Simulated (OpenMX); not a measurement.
**TePd in OpenMX: the effect of dispersion**

Crystal: TePd.

```
Pd Te
1.0
     4.03477    0.00000    0.00000
    -2.01739    3.49422    0.00000
     0.00000    0.00000    3.93774
Pd Te
1 1
Cartesian
  0.0000 0.0000 0.0000
  2.0174 1.1647 1.9689
```

Measurements of this composition are mostly on another form, of space group No. 194.

Alike in all runs:

| Quantity | Value |
| --- | --- |
| Program | OpenMX 3.8.5 |
| Task | single point |
| Functional | PBE |
| Potentials or basis | OpenMX 2013 PBE set, Pd7.0-s3p2d2, Te7.0-s3p2d2f1, grid cutoff 500 Ry |
| k mesh | 7 × 7 × 5 |
| Occupations | fermi-dirac, width 0.05 eV |
| Spin | no spin polarisation |

| dispersion | pressure (GPa) |
| --- | --- |
| none | -10.0 |
| D3 | ? |
| D3(BJ) | -12.6 |
| D4 | -12.6 |

Q: What does the run with dispersion D3 give?

A: Pressure -11.8 GPa.

Caveats: the basis of atomic orbitals isn't converged, which shifts pressures, moduli and gaps; pairwise dispersion overbinds metals, which lowers pressure and volume (some runs).

Wall time of the runs with 2 atoms in the input: PBE+D4 single point, 71 s; PBE+D3 single point, 73 s; PBE single point, 73 s; PBE+D3(BJ) single point, 74 s. They ran on one thread of Arm Neoverse V2. This isn't a like-for-like benchmark. The hosts were shared, so the times are rough.
